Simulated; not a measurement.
All numbers below come from DFT PBE, scalar-relativistic, plane waves, PAW. Cutoff 420 eV, Γ-centred meshes of about 0.25 Å⁻¹ or finer for metals and 0.3 Å⁻¹ for insulators (2π included), Gaussian smearing. Collinear spin where magnetic atoms keep a moment.

All energies are static (0 K, no zero-point motion).

Two relaxed structures of SiO3:

A. (no moments) Space group Ama2 (No. 40), orthorhombic, a = 5.380 Å, b = 11.572 Å, c = 3.497 Å. Si has 5 O at 1.62–1.81 Å; around O on a site of symmetry m lie 1 O at 1.53 Å and 2 Si at 1.76–1.81 Å; around O on a second site of symmetry m lie 1 O at 1.53 Å and 1 Si at 1.69 Å; around O on a site of symmetry 2 lie 2 Si at 1.62 Å.

B. (ferromagnetic moments up to 0.5 μB) Space group I-4m2 (No. 119), tetragonal, a = 5.244 Å, c = 7.736 Å. Around Si on its first site lie 4 O at 1.63 Å; Si on its second site has 4 O at 1.63 Å; O on a site of symmetry 2mm is surrounded by 1 O at 1.21 Å; around O on a site of symmetry m lie 2 Si at 1.63 Å.

Question: Which is lower in energy, and by how much?

Answer: B is lower, by 0.50 eV/atom. A has space group Ama2 (No. 40), 13.6 Å³/atom and a gap of 2.77 eV on its mesh; B has space group I-4m2 (No. 119), 13.3 Å³/atom and a gap of 1.93 eV. Counting O atoms around Si (those within 1.25 times the shortest such distance or 1.15 times the sum of covalent radii), A has Si 5 and B has Si 4. A and B both hold O–O pairs. Their magnetic states differ too, which can make part of the margin. Both come from trial cells of a structure search. The part of the Crystallography Open Database at hand lists SiO3 in space group No. 2, which no cell shown has.

Weakly bound directions are ill-defined at this level, which has no dispersion term (Ama2), and this can change margins and order among such cells. Kohn–Sham gaps at this level usually fall short of measured ones. The magnetic state reached may not be the lowest. B has imaginary phonons (to 41i cm⁻¹), so it is a saddle point at this level. A kick in its own cell came back all the same. Other cells relaxed within their symmetry can be saddle points. Some structure types and database cells were kept out of the candidates from the start, so a known form may be missing.

Wall times, where recorded: PBE cell relaxation (2 runs, 8 atoms), 74 s to 2 min each on one thread; PBE phonon run, 15 min on 3 threads. They ran on AMD EPYC 9R45 (Zen 5). Launch command of the longest: `dft run input.yaml --threads 3 --pin off --max-ram 7680MiB --backend cpu --events-out ev --progress --plain --runs-dir out`. The times give a sense of scale, and aren't a controlled comparison. The hosts were shared, so the times are rough. The program was a development build.
